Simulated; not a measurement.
Method: DFT PBE, scalar-relativistic, plane waves, PAW, and for the lanthanide a 4f-in-core norm-conserving potential. All cells share a 690 eV cutoff and Γ-centred k meshes spaced about 0.3 Å⁻¹ or finer (0.25 for metals, 2π included). No spin polarisation.

Temperature and zero-point effects are left out.

Two forms of TmGa₃Hg₃As₂N₄ were relaxed alike.

A. Space group P1 (No. 1), triclinic, a = 3.363 Å, b = 8.241 Å, c = 9.982 Å, α = 105.6°, β = 91.8°, γ = 90.2°. Tm has 3 N at 2.14–2.25 Å, 2 Ga at 2.98 Å and 2 As at 2.99–3.11 Å; around Ga on its first site lie 3 N at 1.90–1.94 Å and 1 N at 2.14 Å; around Hg on its first site lie 1 Ga at 2.54 Å and 1 As at 2.60 Å; As on its first site has 1 Hg at 2.51 Å, 2 Hg at 2.83–2.90 Å and 1 Tm at 3.11 Å; N on its first site is surrounded by 3 Ga at 1.94–1.98 Å and 1 Hg at 2.28 Å; 8 more sites not described.

B. Space group P1 (No. 1), triclinic, a = 3.214 Å, b = 8.382 Å, c = 9.823 Å, α = 85.1°, β = 81.2°, γ = 79.9°. Tm has 3 N at 2.18–2.26 Å, 1 Ga at 2.84 Å, 2 As at 3.04–3.05 Å, 2 Tm at 3.21 Å and 2 Hg at 3.42–3.44 Å; around Ga on its first site lie 3 N at 1.90–1.96 Å and 1 N at 2.10 Å; around Hg on its first site lie 1 N at 2.10 Å and 1 As at 2.49 Å; As on its first site has 1 Hg at 2.55 Å, 1 Hg at 2.84 Å and 2 Tm at 3.04–3.05 Å; around N on its first site lie 3 Ga at 1.91–1.95 Å and 1 Ga at 2.10 Å; 8 more sites not described.

Question: Which form is favoured at zero pressure, and by what margin per atom?

Answer: A is lower, by 46 meV/atom. A has space group P1 (No. 1), 20.5 Å³/atom and no gap on its mesh; B has space group P1 (No. 1), 19.8 Å³/atom and no gap. Counting As or N atoms around Ga, Hg and Tm (for each partner element, those within 1.25 times its shortest distance or 1.15 times the sum of covalent radii, where it is the nearest in units of that sum or under 1.3; a plus sign parts groups by distance over the sum of covalent radii; a slash parts the counts of unlike sites), A has Tm 5, Ga 3/4, Hg 1/2/5 and B has Tm 3+2, Ga 3/4, Hg 2/3. The lower one is the more open, so pressure narrows the difference. Both come from trial cells of a structure search.

Spin–orbit coupling, which can matter for Hg, is left out. With atoms moved at random, B (by 12 meV/atom) fell into a lower structure and A came back.

The lanthanide is trivalent by construction, without f bands, f moments or other valences.

Wall times, where recorded: PBE cell relaxation (2 runs, 13 atoms), 80 to 83 s each on 8 threads; PBE phonon run, 22 min on 12 threads. They ran on Intel Xeon 6975P-C (Granite Rapids). Launch command of the longest: `dft run input.yaml --threads 12 --pin off --max-ram 43008MiB --backend cpu --events-out ev --progress --plain --runs-dir out`. The times give a sense of scale, and aren't a controlled comparison. The hosts were shared, so the times are rough. The program was a development build.
